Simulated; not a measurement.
# NiS (partly substituted structure): how the settings move a single-point run, part 2 of 3

How sensitive is a single-point run of NiS (partly substituted structure) to its settings? A reference run comes first, then four runs with altered input.

Reference level DFT PBE, plane waves, PAW, scalar-relativistic, collinear spin. The steps go on from the part before.

### Step 5. Changed: n_extra_bands 1, hubbard.sites [{species: Ni, l: d, u_eff: 4.0}], hubbard.double_counting fll

File input.yaml:

```yaml
crystal:
  lattice:
    - [1.734701, 3.027996, -0.00797]
    - [-1.748367, 3.035887, 0.005328]
    - [-0.019464, -0.002233, 5.075322]
  atoms:
    - { symbol: Ni, position: [0.996261, 0.01998, 0.999772] }
    - { symbol: Ni, position: [0.01984, 0.989987, 0.498091] }
    - { symbol: S, position: [0.319082, 0.324928, 0.228434] }
    - { symbol: S, position: [0.66024, 0.664066, 0.753585] }
kpoints:
  mp_grid: { grid: [6, 6, 4], shift: [0.5, 0.5, 0.5] }
magnetization:
  spin_polarized: true
scf:
  occupations: { method: fermi_dirac }
  n_extra_bands: 1
hamiltonian:
  pseudopotentials: { kind: paw }
  xc: pbe
  hubbard: { sites: [{ species: Ni, l: d, u_eff: 4.0 }], double_counting: fll }
basis:
  ecutwfc: 420
output:
  forces: true
  stress: true
  eigenvalues: true
```

Launch:

```console
> dft run input.yaml --threads 1 --pin off --max-ram 2560MiB --backend cpu --events-out ev --progress --plain --runs-dir out
```

Output:

```text
Warning: RAYON_NUM_THREADS=1 ignored (pool sized by the plan → 1); use --threads N
Ni: projections on atomic orbitals take those of the free atom [Ne] 3s2 3p6 3d8 4s2, of charge +0.00 (hamiltonian.pseudopotentials.projection_atoms); the dataset's partial waves leave at most 1.6e-6 of an orbital's norm unspanned inside its sphere
S: projections on atomic orbitals take those of the free atom [Ne] 3s2 3p4, of charge +0.00 (hamiltonian.pseudopotentials.projection_atoms); the dataset's partial waves leave at most 1.6e-7 of an orbital's norm unspanned inside its sphere
scf.n_extra_bands = 1 over 24 filled bands (N_el = 48.0): the run solves 25 bands
Engine: dft, x86_64-unknown-linux-gnu
Pseudopotentials: kind: paw
Pseudopotential: Ni, paw, valence charge 18, recommended cutoff 420 eV (normal), Ni.paw
Pseudopotential: S, paw, valence charge 6, recommended cutoff 420 eV (normal), S.paw
Functional definition: PBE
  parameter kappa = 0.804
  parameter beta = 0.06672455060314922
  exchange = pbe_x(kappa = kappa, mu = beta*pi^2/3)
  correlation = pbe_c(beta = beta)
Crystal: 4 atoms, lattice volume = 53.597 Å³
Basis set: ecut = 420 eV, 1041 PW (Γ), exchange–correlation on 48×48×72 points (8 copies of the dense FFT grid, shifted against one another)
Bands: 25, of which v1, the nominal top of the filled ones, is band 24 counted from 1 (23 counted from 0)
Symmetry: 1 space group operations
Space group: P1 (ITA 1), of the structure as read, at distance tolerance 3.8e-5 Å
k-points: 72 of 144 (time reversal used)
Non-local potential: Ni, projectors of the file, l = 0: 3, l = 1: 2, l = 2: 3, l = 3: 1
Non-local potential: S, projectors of the file, l = 0: 2, l = 1: 2, l = 2: 2
PAW form: soft (Blöchl's): semilocal exchange-correlation on the pseudo side does not see the compensation charge
PAW one-centre angular grid: Ni, 590 points (default); XC on 64 Gauss nodes
PAW one-centre angular grid: S, 110 points (default); XC on 64 Gauss nodes
Initial density: superposition of atomic densities (chi_scale 0.1, normalization cell, long waves kept (reshape's long-wave potential 0.01 eV rms))
Initial wavefunctions: pseudopotential atomic-orbital guess
Functional: x = pbe(κ = 0.804, μ = 0.2195149727645171), c = pbe(β = 0.06672455060314922)
SCF iter   1: F=—  HF=-13487.182304 eV  |F-HF|=—  |Δ(HF+E_count)|=         —  Δρ=1.52e-1 (↑1.52e-1 ↓1.52e-1)  dr2=4.25e1  dr2_m=0.00e0  M=0.000 μB ∫|m|=0.000 μB  β_m=0.30  ethr=3.10e-3  ⟨swp⟩=4.9  Hψ=6478  notcnv=0
preconditioner: auto → Kerker (q_TF=auto, 2.679 Å⁻¹)  [metal: Δε(μ)=0.106 eV  Ē_g=5.885 eV  σ=0.100 eV  W_gap=0.26  n_scr=22 (ndim 8)  ℏωp=28.7 eV  f_vac=0.000  D(μ)=1.80/eV (n_scr^D=20)]
spin=Collinear: Kerker preconditioning applied to the charge; magnetization (m = ρ↑ − ρ↓) channel mixes plain (no charge-response kernel on spin).
SCF iter   2: F=—  HF=-13481.242207 eV  |F-HF|=—  |Δ(HF+E_count)|=    5.94e0  Δρ=2.87e-2 (↑2.87e-2 ↓2.87e-2)  dr2=1.39e0  dr2_m=0.00e0  M=0.000 μB ∫|m|=0.000 μB  β_m=0.30  ethr=3.10e-3  ⟨swp⟩=3.0  Hψ=4752  notcnv=0
SCF iter   3: F=—  HF=-13480.665518 eV  |F-HF|=—  |Δ(HF+E_count)|=   5.77e-1  Δρ=2.11e-2 (↑2.11e-2 ↓2.11e-2)  dr2=1.44e0  dr2_m=0.00e0  M=0.000 μB ∫|m|=0.000 μB  β_m=0.47  ethr=2.89e-3  ⟨swp⟩=2.0  Hψ=3007  notcnv=0
SCF iter   4: F=—  HF=-13479.452144 eV  |F-HF|=—  |Δ(HF+E_count)|=    1.21e0  Δρ=8.58e-2 (↑4.59e-2 ↓8.58e-2)  dr2=9.66e-1  dr2_m=2.01e0  M=2.000 μB ∫|m|=2.000 μB  ethr=2.89e-3  ⟨swp⟩=2.1  Hψ=2983  notcnv=0
Mixer restart at iter 4: flushing history
SCF iter   5: F=—  HF=-13480.089249 eV  |F-HF|=—  |Δ(HF+E_count)|=         —  Δρ=4.57e-2 (↑4.57e-2 ↓1.93e-2)  dr2=7.26e-1  dr2_m=3.55e-1  M=0.913 μB ∫|m|=0.927 μB  β_m=0.47  ethr=2.01e-3  ⟨swp⟩=2.7  Hψ=7025  notcnv=0
SCF iter   6: F=—  HF=-13480.725558 eV  |F-HF|=—  |Δ(HF+E_count)|=   6.36e-1  Δρ=4.44e-2 (↑2.63e-2 ↓4.44e-2)  dr2=1.54e0  dr2_m=2.08e-1  M=0.752 μB ∫|m|=0.765 μB  β_m=0.52  ethr=1.51e-3  ⟨swp⟩=2.1  Hψ=5980  notcnv=0
SCF iter   7: F=—  HF=-13481.295440 eV  |F-HF|=—  |Δ(HF+E_count)|=   5.70e-1  Δρ=8.66e-2 (↑6.88e-2 ↓8.66e-2)  dr2=1.02e1  dr2_m=1.20e-1  M=0.701 μB ∫|m|=0.723 μB  β_m=0.20  ethr=1.51e-3  ⟨swp⟩=2.3  Hψ=8305  notcnv=0  recentre
SCF iter   8: F=—  HF=-13480.808807 eV  |F-HF|=—  |Δ(HF+E_count)|=   4.87e-1  Δρ=1.42e-2 (↑1.42e-2 ↓1.05e-2)  dr2=1.50e-1  dr2_m=2.96e-2  M=0.788 μB ∫|m|=0.795 μB  β_m=0.27  ethr=1.51e-3  ⟨swp⟩=2.6  Hψ=7105  notcnv=0
SCF iter   9: F=—  HF=-13480.876140 eV  |F-HF|=—  |Δ(HF+E_count)|=   6.73e-2  Δρ=5.60e-3 (↑4.36e-3 ↓5.60e-3)  dr2=7.29e-3  dr2_m=1.04e-2  M=0.771 μB ∫|m|=0.778 μB  β_m=0.64  ethr=3.14e-4  ⟨swp⟩=1.3  Hψ=4803  notcnv=0
SCF iter  10: F=—  HF=-13480.883922 eV  |F-HF|=—  |Δ(HF+E_count)|=   7.78e-3  Δρ=7.71e-3 (↑3.19e-3 ↓7.71e-3)  dr2=1.20e-2  dr2_m=1.38e-2  M=0.818 μB ∫|m|=0.827 μB  β_m=0.64  ethr=1.52e-5  ⟨swp⟩=1.8  Hψ=5178  notcnv=0
SCF iter  11: F=—  HF=-13480.901127 eV  |F-HF|=—  |Δ(HF+E_count)|=   1.72e-2  Δρ=1.41e-2 (↑3.08e-3 ↓1.41e-2)  dr2=6.07e-2  dr2_m=3.55e-2  M=0.861 μB ∫|m|=0.879 μB  β_m=0.82  ethr=1.52e-5  ⟨swp⟩=2.1  Hψ=5651  notcnv=0  recentre
SCF iter  12: F=—  HF=-13480.911061 eV  |F-HF|=—  |Δ(HF+E_count)|=   9.93e-3  Δρ=1.78e-2 (↑2.46e-3 ↓1.78e-2)  dr2=1.16e-1  dr2_m=4.95e-2  M=0.870 μB ∫|m|=0.895 μB  β_m=0.23  ethr=1.52e-5  ⟨swp⟩=2.0  Hψ=4660  notcnv=0
SCF iter  13: F=—  HF=-13480.922899 eV  |F-HF|=—  |Δ(HF+E_count)|=   1.18e-2  Δρ=1.43e-2 (↑6.72e-3 ↓1.43e-2)  dr2=3.23e-2  dr2_m=5.42e-2  M=0.824 μB ∫|m|=0.867 μB  β_m=0.95  ethr=1.52e-5  ⟨swp⟩=2.4  Hψ=6346  notcnv=0
SCF iter  14: F=—  HF=-13480.899708 eV  |F-HF|=—  |Δ(HF+E_count)|=   2.32e-2  Δρ=1.47e-2 (↑2.23e-3 ↓1.47e-2)  dr2=7.69e-2  dr2_m=3.41e-2  M=0.830 μB ∫|m|=0.848 μB  β_m=0.98  ethr=1.52e-5  ⟨swp⟩=2.5  Hψ=6572  notcnv=0
SCF iter  15: F=—  HF=-13480.907913 eV  |F-HF|=—  |Δ(HF+E_count)|=   8.21e-3  Δρ=1.57e-2 (↑1.20e-3 ↓1.57e-2)  dr2=1.07e-1  dr2_m=3.29e-2  M=0.957 μB ∫|m|=0.975 μB  β_m=0.96  ethr=1.52e-5  ⟨swp⟩=2.0  Hψ=6000  notcnv=0
SCF iter  16: F=—  HF=-13480.910098 eV  |F-HF|=—  |Δ(HF+E_count)|=   2.18e-3  Δρ=1.25e-2 (↑4.90e-3 ↓1.25e-2)  dr2=9.78e-2  dr2_m=1.39e-2  M=1.144 μB ∫|m|=1.156 μB  β_m=0.23  ethr=1.52e-5  ⟨swp⟩=2.6  Hψ=7199  notcnv=0
SCF iter  17: F=—  HF=-13480.898563 eV  |F-HF|=—  |Δ(HF+E_count)|=   1.15e-2  Δρ=4.14e-3 (↑4.14e-3 ↓2.57e-3)  dr2=7.74e-3  dr2_m=3.31e-3  M=1.170 μB ∫|m|=1.183 μB  β_m=0.52  ethr=1.52e-5  ⟨swp⟩=2.1  Hψ=7297  notcnv=0
SCF iter  18: F=—  HF=-13480.904130 eV  |F-HF|=—  |Δ(HF+E_count)|=   5.57e-3  Δρ=4.20e-3 (↑4.20e-3 ↓2.93e-3)  dr2=1.74e-2  dr2_m=1.25e-3  M=1.432 μB ∫|m|=1.451 μB  β_m=1.00  ethr=1.52e-5  ⟨swp⟩=2.0  Hψ=6772  notcnv=0
SCF iter  19: F=—  HF=-13480.905369 eV  |F-HF|=—  |Δ(HF+E_count)|=   1.24e-3  Δρ=3.67e-3 (↑3.67e-3 ↓2.45e-3)  dr2=9.43e-3  dr2_m=1.73e-3  M=1.591 μB ∫|m|=1.613 μB  β_m=1.00  ethr=1.52e-5  ⟨swp⟩=2.0  Hψ=6340  notcnv=0
SCF iter  20: F=—  HF=-13480.906443 eV  |F-HF|=—  |Δ(HF+E_count)|=   1.07e-3  Δρ=3.27e-3 (↑1.84e-3 ↓3.27e-3)  dr2=2.19e-3  dr2_m=2.63e-3  M=1.402 μB ∫|m|=1.421 μB  β_m=1.00  ethr=1.52e-5  ⟨swp⟩=2.0  Hψ=5752  notcnv=0
SCF iter  21: F=—  HF=-13480.908964 eV  |F-HF|=—  |Δ(HF+E_count)|=   2.52e-3  Δρ=3.26e-3 (↑2.53e-3 ↓3.26e-3)  dr2=5.54e-3  dr2_m=1.95e-3  M=1.550 μB ∫|m|=1.573 μB  β_m=1.00  ethr=4.56e-6  ⟨swp⟩=2.3  Hψ=7045  notcnv=0
SCF iter  22: F=—  HF=-13480.913689 eV  |F-HF|=—  |Δ(HF+E_count)|=   4.72e-3  Δρ=5.12e-3 (↑3.58e-3 ↓5.12e-3)  dr2=2.09e-2  dr2_m=2.70e-3  M=1.599 μB ∫|m|=1.624 μB  β_m=1.00  ethr=4.56e-6  ⟨swp⟩=2.2  Hψ=6761  notcnv=0  recentre
SCF iter  23: F=—  HF=-13480.905936 eV  |F-HF|=—  |Δ(HF+E_count)|=   7.75e-3  Δρ=5.57e-3 (↑1.27e-3 ↓5.57e-3)  dr2=1.26e-2  dr2_m=4.23e-3  M=1.526 μB ∫|m|=1.547 μB  β_m=1.00  ethr=4.56e-6  ⟨swp⟩=3.0  Hψ=7529  notcnv=0
SCF iter  24: F=—  HF=-13480.910599 eV  |F-HF|=—  |Δ(HF+E_count)|=   4.66e-3  Δρ=9.60e-3 (↑1.81e-3 ↓9.60e-3)  dr2=5.56e-2  dr2_m=8.19e-3  M=1.482 μB ∫|m|=1.503 μB  β_m=0.36  ethr=4.56e-6  ⟨swp⟩=2.0  Hψ=5611  notcnv=0  recentre
SCF iter  25: F=—  HF=-13480.908587 eV  |F-HF|=—  |Δ(HF+E_count)|=   2.01e-3  Δρ=4.17e-3 (↑1.09e-3 ↓4.17e-3)  dr2=4.42e-3  dr2_m=3.06e-3  M=1.518 μB ∫|m|=1.539 μB  β_m=0.47  ethr=4.56e-6  ⟨swp⟩=2.3  Hψ=6824  notcnv=0
SCF iter  26: F=—  HF=-13480.911910 eV  |F-HF|=—  |Δ(HF+E_count)|=   3.32e-3  Δρ=4.48e-3 (↑1.15e-3 ↓4.48e-3)  dr2=5.14e-3  dr2_m=3.69e-3  M=1.466 μB ∫|m|=1.488 μB  β_m=1.00  ethr=4.56e-6  ⟨swp⟩=2.3  Hψ=5998  notcnv=0
SCF iter  27: F=—  HF=-13480.915133 eV  |F-HF|=—  |Δ(HF+E_count)|=   3.22e-3  Δρ=6.24e-3 (↑6.54e-4 ↓6.24e-3)  dr2=1.55e-2  dr2_m=5.31e-3  M=1.430 μB ∫|m|=1.454 μB  β_m=0.41  ethr=4.56e-6  ⟨swp⟩=2.1  Hψ=5473  notcnv=0
SCF iter  28: F=—  HF=-13480.918727 eV  |F-HF|=—  |Δ(HF+E_count)|=   3.59e-3  Δρ=3.68e-3 (↑2.09e-3 ↓3.68e-3)  dr2=1.25e-3  dr2_m=3.88e-3  M=1.421 μB ∫|m|=1.446 μB  β_m=1.00  ethr=4.56e-6  ⟨swp⟩=2.4  Hψ=6598  notcnv=0
SCF iter  29: F=—  HF=-13480.913058 eV  |F-HF|=—  |Δ(HF+E_count)|=   5.67e-3  Δρ=6.14e-3 (↑1.24e-3 ↓6.14e-3)  dr2=1.59e-2  dr2_m=5.13e-3  M=1.462 μB ∫|m|=1.485 μB  β_m=1.00  ethr=2.60e-6  ⟨swp⟩=2.6  Hψ=7550  notcnv=0  recentre
SCF iter  30: F=—  HF=-13480.917691 eV  |F-HF|=—  |Δ(HF+E_count)|=   4.63e-3  Δρ=5.99e-3 (↑1.12e-3 ↓5.99e-3)  dr2=1.51e-2  dr2_m=4.87e-3  M=1.449 μB ∫|m|=1.474 μB  β_m=0.37  ethr=2.60e-6  ⟨swp⟩=2.3  Hψ=6888  notcnv=0
SCF iter  31: F=—  HF=-13480.922574 eV  |F-HF|=—  |Δ(HF+E_count)|=   4.88e-3  Δρ=3.03e-3 (↑2.00e-3 ↓3.03e-3)  dr2=4.15e-4  dr2_m=2.82e-3  M=1.426 μB ∫|m|=1.452 μB  β_m=1.00  ethr=2.60e-6  ⟨swp⟩=2.5  Hψ=6977  notcnv=0
SCF iter  32: F=—  HF=-13480.927346 eV  |F-HF|=—  |Δ(HF+E_count)|=   4.77e-3  Δρ=2.99e-3 (↑1.78e-3 ↓2.99e-3)  dr2=2.12e-3  dr2_m=1.94e-3  M=1.422 μB ∫|m|=1.448 μB  β_m=1.00  ethr=8.64e-7  ⟨swp⟩=2.7  Hψ=7505  notcnv=0
SCF iter  33: F=—  HF=-13480.930137 eV  |F-HF|=—  |Δ(HF+E_count)|=   2.79e-3  Δρ=4.08e-3 (↑8.98e-4 ↓4.08e-3)  dr2=4.63e-3  dr2_m=2.64e-3  M=1.421 μB ∫|m|=1.448 μB  β_m=0.09  ethr=8.64e-7  ⟨swp⟩=2.5  Hψ=7314  notcnv=0
SCF iter  34: F=—  HF=-13480.931940 eV  |F-HF|=—  |Δ(HF+E_count)|=   1.80e-3  Δρ=3.02e-3 (↑1.29e-3 ↓3.02e-3)  dr2=6.61e-4  dr2_m=2.08e-3  M=1.409 μB ∫|m|=1.436 μB  β_m=0.75  ethr=8.64e-7  ⟨swp⟩=2.3  Hψ=6532  notcnv=0
SCF iter  35: F=—  HF=-13480.939882 eV  |F-HF|=—  |Δ(HF+E_count)|=   7.94e-3  Δρ=3.13e-3 (↑9.87e-4 ↓3.13e-3)  dr2=1.72e-3  dr2_m=1.87e-3  M=1.367 μB ∫|m|=1.400 μB  β_m=0.70  ethr=8.64e-7  ⟨swp⟩=3.9  Hψ=8288  notcnv=0
SCF iter  36: F=—  HF=-13480.945390 eV  |F-HF|=—  |Δ(HF+E_count)|=   5.51e-3  Δρ=2.84e-3 (↑1.21e-3 ↓2.84e-3)  dr2=7.45e-4  dr2_m=1.96e-3  M=1.304 μB ∫|m|=1.349 μB  β_m=1.00  ethr=8.64e-7  ⟨swp⟩=3.4  Hψ=8382  notcnv=0
SCF iter  37: F=—  HF=-13480.945952 eV  |F-HF|=—  |Δ(HF+E_count)|=   5.62e-4  Δρ=3.82e-3 (↑9.15e-4 ↓3.82e-3)  dr2=4.00e-3  dr2_m=2.50e-3  M=1.304 μB ∫|m|=1.350 μB  β_m=1.00  ethr=8.64e-7  ⟨swp⟩=2.1  Hψ=6276  notcnv=0
SCF iter  38: F=—  HF=-13480.945443 eV  |F-HF|=—  |Δ(HF+E_count)|=   5.09e-4  Δρ=4.06e-3 (↑8.14e-4 ↓4.06e-3)  dr2=5.31e-3  dr2_m=2.53e-3  M=1.306 μB ∫|m|=1.351 μB  ethr=8.64e-7  ⟨swp⟩=2.9  Hψ=17567  notcnv=0
Mixer restart at iter 38: flushing history
iteration 38: the SCF's residuals had fallen too slowly under its mixing. It goes on by minimising its free energy, and can end on another state than longer mixing would; under `scf.algorithm: density_mixing` no SCF does so, but by `scf.convergence.dm_fallback`
SCF iter  39: F=—  HF=-13480.961165 eV  |F-HF|=—  |Δ(HF+E_count)|=   1.57e-2  Δρ=4.17e-3 (↑4.17e-3 ↓2.02e-3)  dr2=9.24e-3  dr2_m=1.76e-3  M=1.392 μB ∫|m|=1.457 μB  ethr=8.64e-7  ⟨swp⟩=3.5  Hψ=29844  notcnv=0
SCF iter  40: F=—  HF=-13480.989182 eV  |F-HF|=—  |Δ(HF+E_count)|=   2.80e-2  Δρ=8.42e-4 (↑8.42e-4 ↓7.91e-4)  dr2=5.38e-4  dr2_m=1.78e-4  M=1.536 μB ∫|m|=1.755 μB  ethr=8.64e-7  ⟨swp⟩=2.9  Hψ=23882  notcnv=0
SCF iter  41: F=—  HF=-13481.369757 eV  |F-HF|=—  |Δ(HF+E_count)|=   3.81e-1  Δρ=3.96e-2 (↑1.69e-2 ↓3.96e-2)  dr2=1.21e0  dr2_m=1.51e-1  M=0.243 μB ∫|m|=2.269 μB  ethr=8.64e-7  ⟨swp⟩=3.6  Hψ=26851  notcnv=0
SCF iter  42: F=—  HF=-13481.481388 eV  |F-HF|=—  |Δ(HF+E_count)|=   1.12e-1  Δρ=5.42e-3 (↑5.42e-3 ↓4.80e-3)  dr2=2.06e-2  dr2_m=8.64e-3  M=-0.002 μB ∫|m|=2.657 μB  ethr=8.64e-7  ⟨swp⟩=3.6  Hψ=25486  notcnv=0
SCF iter  43: F=—  HF=-13481.488563 eV  |F-HF|=—  |Δ(HF+E_count)|=   7.18e-3  Δρ=6.33e-4 (↑6.33e-4 ↓5.27e-4)  dr2=6.00e-4  dr2_m=1.29e-5  M=-0.004 μB ∫|m|=2.694 μB  ethr=8.64e-7  ⟨swp⟩=3.5  Hψ=21589  notcnv=0
SCF iter  44: F=—  HF=-13481.488518 eV  |F-HF|=—  |Δ(HF+E_count)|=   4.47e-5  Δρ=2.57e-4 (↑8.76e-5 ↓2.57e-4)  dr2=4.72e-5  dr2_m=4.14e-6  M=-0.003 μB ∫|m|=2.703 μB  ethr=8.64e-7  ⟨swp⟩=2.6  Hψ=18030  notcnv=0
SCF iter  45: F=—  HF=-13481.488512 eV  |F-HF|=—  |Δ(HF+E_count)|=   6.56e-6  Δρ=2.66e-5 (↑2.66e-5 ↓2.09e-5)  dr2=5.69e-7  dr2_m=9.53e-8  M=-0.003 μB ∫|m|=2.702 μB  ethr=9.83e-8  ⟨swp⟩=1.6  Hψ=10149  notcnv=0
SCF iter  46: F=-13481.488512 eV  HF=-13481.488512 eV  |F-HF|=1.97e-8  |Δ(HF+E_count)|=   5.06e-8  Δρ=3.82e-6 (↑3.82e-6 ↓2.74e-6)  dr2=2.38e-8  dr2_m=1.88e-9  M=-0.003 μB ∫|m|=2.702 μB  ethr=2.08e-10  ⟨swp⟩=3.0  Hψ=14721  notcnv=0
SCF iter  47: F=-13481.488512 eV  HF=-13481.488512 eV  |F-HF|=1.97e-8  |Δ(HF+E_count)|=  3.64e-12  Δρ=3.82e-6 (↑3.82e-6 ↓2.74e-6)  dr2=2.38e-8  dr2_m=1.88e-9  M=-0.003 μB ∫|m|=2.702 μB  ethr=4.96e-11  ⟨swp⟩=2.0  Hψ=14814  notcnv=0
SCF 1 converged in 47 iterations: F = -13481.488512 eV  dr2 = 2.38e-8
SCF converged after 47 iterations
Magnetization: -0.0030 μB (23.9985 up, 24.0015 down)
Absolute magnetization: 2.7031 μB (∫|ρ↑−ρ↓|, with the PAW one-centre terms)
Spin contamination: 1.4438 ħ² per cell (⟨S²⟩ above its minimum at these occupations)
Per-site moments (μB) at R_I (Å): [(-1.1400631292041827, 0.9192090338399278), (1.1848168031197128, 0.9561400830836722), (-0.014475033038485371, 0.9192090338399278), (-0.006021280734287835, 0.9524163675652999)]
Free energy (F): -13481.488512 eV
Harris-Foulkes:  -13481.488512 eV  (|F-HF|=1.97e-8)
Internal energy: -13481.481235 eV  (E = F + TS)
E sigma→0 (E₀):  -13481.484873 eV
Entropy (-TS):   -0.007277 eV (-1.819 meV/atom)
Fermi energy:    13.208231 eV
--- Per-component energies (eV) ---
  E_band       = -722.471862
  E_kinetic    = 780.458557
  E_local      = -9010.550267  (includes V_loc(G=0)·N_el)
  E_nonlocal   = 1341.746443
  E_hartree    = 3831.424421
  E_xc         = -363.803195
  E_vxc        = -393.719536  (∫ρ·V_xc dr)
  E_hubbard    = 2.553832  (on-site DFT+U / exact-exchange correction)
  E_vhub       = -29.524002  (the Hubbard potential's part of the band-sum identity)
  E_paw        = -4468.406591  (= ΣΔE_a)
  E_vpaw       = -1073.722522  (= ΣTr[D̂ρ^β])
  E_aug_tail   = 0.000994  (compensation charges beyond the density's cutoff)
  E_ewald      = -5594.905428
  E_smearing   = -0.007277  (= −TS)
  E_closure    = -0.000000  (closes the sum)
  Σ components = -13481.488512   (vs F -13481.488512, Δ=0.00e0)
--- Forces (eV/Å), atoms counted from 1 ---
  atom   1  Ni     0.12861116    -0.84716912    -0.39174402
  atom   2  Ni    -0.23292431    -0.47689302    -0.11183381
  atom   3  S      0.03256537     0.93040053     1.06309245
  atom   4  S      0.07174282     0.39366171    -0.55952413
  max |Σ_I F_I| component: 9.50e-6 eV/Å
--- Stress (GPa, compression-positive) ---
        8.331178       0.427405       0.986726
        0.427404       9.182873       1.061280
        0.986677       1.061183      16.401510
  P = ⅓ Tr σ = 11.3052 GPa (113.052 kbar)
--- Band table (eV; the first three rows and the last of 144) ---
  k-point 0 ↑: bands = ["-91.1279", "-89.6850", "-51.5372", "-51.5278", "-51.5182", "-50.1397", "-50.1240", "-50.1127", "-2.3501", "0.0484", "5.7633", "7.0480", "7.0980", "7.8066", "8.3632", "8.4041", "9.0102", "9.1566", "10.2362", "10.4495", "11.0865", "11.4650", "12.0001", "12.7847", "14.4754"]
  k-point 1 ↑: bands = ["-91.1276", "-89.6847", "-51.5369", "-51.5273", "-51.5181", "-50.1397", "-50.1240", "-50.1142", "-1.8632", "-0.8290", "6.8000", "7.2094", "7.4153", "7.9977", "8.4515", "8.5488", "8.6851", "8.9743", "9.6814", "9.9734", "10.6669", "11.3412", "12.2167", "12.6546", "14.4068"]
  k-point 2 ↑: bands = ["-91.1276", "-89.6847", "-51.5369", "-51.5273", "-51.5181", "-50.1398", "-50.1240", "-50.1142", "-1.8649", "-0.8263", "6.8238", "7.1801", "7.3939", "7.9750", "8.3550", "8.6287", "8.8196", "8.9018", "9.6931", "10.0169", "10.7462", "11.1750", "12.3751", "12.5031", "14.3077"]
  k-point 71 ↓: bands = ["-91.1508", "-89.6159", "-51.5899", "-51.5727", "-51.4973", "-50.0722", "-50.0487", "-50.0456", "-0.5678", "-0.1150", "5.4221", "6.7217", "7.0804", "7.7035", "8.0541", "8.6686", "8.8376", "9.0658", "9.2540", "9.7100", "9.9614", "10.2465", "11.2472", "11.7770", "14.1210"]
Occupation matrices written to <dir>
```

Run time: 2 min. Hardware: 1 thread of AMD EPYC 9R45 (Zen 5), shared host; peak memory 0.81 GiB.

Changing the band count and Hubbard U moves the energy by +779.0 meV/atom, and the pressure goes from 1.0 to 11.3 GPa, the absolute moment goes from 0.00 to 2.70 μB and the largest force goes from 0.88 to 1.41 eV/Å. The U term adds an energy of its own, so the shift says nothing about which run is better. U shifts the shell's levels, filled ones down and empty ones up and enlarges the moments. Cost: 47 SCF cycles against 25, 2 min against 21 s.

(Continued in part 3 of 3.)
